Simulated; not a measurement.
Relaxing CsSe

All numbers below come from an electronic-structure code, DFT PBE, scalar-relativistic, plane waves, PAW. Cutoff 420 eV, Γ-centred k mesh, Gaussian smearing, no spin polarisation in the final step.

This is the end of a relaxation of cell and atoms.

```
CELL_PARAMETERS angstrom
4.77857 0.00000 0.00000
-2.38929 4.13837 0.00000
0.00000 0.00000 9.74506
ATOMIC_POSITIONS crystal
Cs 0.00000 0.00000 0.00000
Cs 0.00000 0.00000 0.50000
Se 0.66667 0.33333 0.75000
Se 0.33333 0.66667 0.25000
```

The zero of energy is the elements' standard structures at the same level; no fitted shifts are applied.

What space group does it have?

P6_3/mmc (No. 194). Conventional cell: a = 4.779 Å, c = 9.745 Å. Cs is coordinated by 6 Se at 3.68 Å; Se has 6 Cs at 3.68 Å.

What is its formation energy per atom?

-0.42 eV/atom.

Is it a metal?

Yes, bands cross the Fermi level on the 12×12×6 mesh.

The final run used a 12×12×6 mesh on its 4-atom cell and 0.10 eV smearing. The k mesh leaves about 4 meV/atom of noise in metals. The cell came from a trial start, so CsSe may not exist in this structure.

Cost: 2 runs of about 4.2 core-minutes in all, on Arm Neoverse V1 (shared hosts).